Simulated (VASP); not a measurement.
Wanted: the native input for a VASP 6.6.1 run.

| Item | Value |
| --- | --- |
| Task | single point |
| Functional | PBE |
| Dispersion | D3(BJ) |
| Potentials or basis | VASP PAW PBE potentials, release 64 (Rh_pv) |
| Cutoff | 520 eV |
| k mesh | 20 × 20 × 3 |
| Occupations | methfessel-paxton, width 0.1 eV |
| Spin | no spin polarisation |
| Dipole correction | no |
| Further INCAR settings | ALGO = Normal; EDIFF = 1e-06 |

The structure of Rh (an interface model) lies in POSCAR:

```
Rh                                      
1.0
    2.7076391100      0.0000000000      0.0000000000
   -1.3538195600      2.3448842800      0.0000000000
    0.0000000000      0.0000000000     26.5491681575
  Rh            
    12
Direct
     0.0000000000000000    1.0000000000000000    0.0000000000000000
     0.3333330000000032    0.6666669999999968    0.0835563612617255
     0.6666669999999968    0.3333330000000032    0.1665940551079159
     1.0000000000000000    0.0000000000000000    0.2500000400000033
     0.3333330000000032    0.6666669999999968    0.3334060148920827
     0.6666669999999968    0.3333330000000032    0.4164437187382740
     1.0000000000000000    0.0000000000000000    0.5000000799999995
     0.6666669999999968    0.3333330000000032    0.5835564312617313
     0.3333330000000032    0.6666669999999968    0.6665941351079155
     1.0000000000000000    0.0000000000000000    0.7500001100000020
     0.6666669999999968    0.3333330000000032    0.8334060948920822
     0.3333330000000032    0.6666669999999968    0.9164437987382735
```

The cell was built by a generator and needn't be a form met in nature.

One way to write it, as run:

INCAR

```
SYSTEM = Rh
PREC = Accurate
ENCUT = 520
EDIFF = 1E-6
ISMEAR = 1
SIGMA = 0.1
LREAL = .False.
LASPH = .True.
NELM = 60
ALGO = Normal
ISIF = 2
LWAVE = .False.
LCHARG = .False.
GGA = PE
IVDW = 12
KPAR = 4
```

KPOINTS

```
regular mesh
0
Gamma
  20 20 3
  0 0 0
```

Potentials or basis: VASP PAW PBE potentials, release 64 (Rh_pv).

Launch:

```console
$ cat potpaw_PBE.64/Rh_pv/POTCAR > POTCAR
$ mpirun -np 4 vasp_std > vasp.out
```

Results of the run:

| Property | Result |
| --- | --- |
| Pressure | -7.4 GPa |
| Largest force | 0.009 eV/Å |
| Band gap on the k mesh | none (metal or under the smearing width) |
| Dispersion energy per atom | -0.633 eV |

Wall time 7.5 min on 4 MPI ranks on Intel(R) Xeon(R) Platinum 8375C CPU @ 2.90GHz (Ice Lake), with other jobs on the host, peak memory 0.99 GiB a rank.
